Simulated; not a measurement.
Theory: DFT PBE, scalar-relativistic, plane waves, PAW. All cells share a 420 eV cutoff and Γ-centred k meshes spaced at most about 0.3 Å⁻¹ (about 0.25 or finer for metals, 2π included). No spin polarisation.

Temperature and zero-point effects are left out.

Compare these two cells of Sn2Pb3Se5, each relaxed at this level.

A.

```
CELL_PARAMETERS angstrom
-2.17766 2.17766 15.39653
2.17766 -2.17766 15.39653
2.17766 2.17766 -15.39653
ATOMIC_POSITIONS crystal
Sn 0.40037 0.40037 0.00000
Sn 0.59964 0.59964 0.00000
Pb 0.80026 0.80026 0.00000
Pb 0.00000 0.00000 0.00000
Pb 0.19975 0.19975 0.00000
Se 0.89979 0.89979 0.00000
Se 0.50000 0.50000 0.00000
Se 0.10021 0.10021 0.00000
Se 0.69776 0.69776 0.00000
Se 0.30224 0.30224 0.00000
```

B.

```
CELL_PARAMETERS angstrom
2.17657 1.25664 17.78299
-2.17657 1.25664 17.78299
0.00000 -2.51329 17.78299
ATOMIC_POSITIONS crystal
Sn 0.69896 0.69896 0.69896
Sn 0.30104 0.30104 0.30104
Pb 0.09866 0.09866 0.09866
Pb 0.90134 0.90134 0.90134
Pb 0.50000 0.50000 0.50000
Se 0.39774 0.39774 0.39774
Se 0.00000 0.00000 0.00000
Se 0.60226 0.60226 0.60226
Se 0.20069 0.20069 0.20069
Se 0.79931 0.79931 0.79931
```

Question: Which is lower in energy, and by how much?

Answer: They are level within the accuracy (2 meV/atom apart, with B the lower in these runs). A has Sn and Pb ordered on rock salt sites, space group I4/mmm (No. 139), 29.2 Å³/atom and a gap of 0.06 eV on its mesh; B has Sn and Pb ordered on rock salt sites, space group R-3m (No. 166), 29.2 Å³/atom and a gap of 0.03 eV. Counting Se atoms around Pb and Sn (those within 1.25 times the shortest such distance or 1.15 times the sum of covalent radii, 1.27 where that leaves under three), A and B both have Sn 6, Pb 6. Both come from invented guesses. Shaken at random and relaxed again, B came back.

The k mesh leaves some 4 meV/atom of noise in the energy of each metallic cell. These runs have no spin–orbit coupling, which can matter for Pb. Cells without such a test can be saddle points.
